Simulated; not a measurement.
# What DFT gives for HfCr₂

```
CELL_PARAMETERS angstrom
2.59871 4.50110 0.00000
-2.59871 4.50110 0.00000
0.00000 0.00000 8.42773
ATOMIC_POSITIONS crystal
Cr 0.82900 0.82900 0.25000
Cr 0.17100 0.65800 0.75000
Cr 0.34200 0.82900 0.25000
Cr 0.17100 0.17100 0.75000
Cr 0.82900 0.34200 0.25000
Cr 0.65800 0.17100 0.75000
Hf 0.33330 0.33340 0.05700
Hf 0.66660 0.66670 0.55700
Hf 0.33330 0.33340 0.44300
Hf 0.66670 0.66670 0.94300
Cr 0.00000 0.00000 0.00000
Cr 0.00000 0.00000 0.50000
```

The numbers come from plane-wave PAW DFT: PBE, no spin polarisation, 420 eV, 8×8×4 Γ-centred k points, gaussian occupations (width 0.0181 eV). Nothing was relaxed.

Charges: Bader charges in e: Hf +1.10, Cr -0.58 to -0.54. In the mean Hf gives up most and Cr takes most.
At the Fermi level: It is a metal, with about 10 states/eV a cell as the mean within 0.25 eV of the Fermi level, mostly Cr d (71 %) and Hf d (17 %).
Contacts: Cr–Cr at 2.53 Å: least valence density 0.35 e/Å³ and ELF 0.30 there. Cr–Hf at 2.97 Å: least valence density 0.22 e/Å³ and ELF 0.26 there. Hf–Hf at 3.15 Å: least valence density 0.17 e/Å³ and ELF 0.18 there. These are pseudo-fields; inside the PAW spheres they differ from the all-electron ones.
Forces: The largest is on Hf8 (and as large on other atoms): 0.39 eV/Å, components (0.00, 0.00, 0.39). It makes 151° with the line to a nearest neighbour, Cr3 at 2.97 Å, pointing away from it.
Stress: The pressure is -15.2 GPa (compression positive), so with the atoms held at these fractions the cell would first shrink. The principal stresses -16.1, -14.8, -14.8 GPa differ, so its shape would change too.

Origin: a known structure type with other elements, at an estimated volume, so it need not be a known compound. Caveats: no spin polarisation, so a magnetic state may lie lower; atoms or cell far from equilibrium.

Time and hardware: the run behind this (12 atoms in its input) took 2.9 min of wall time on one thread (processor not recorded). The program was a development build.
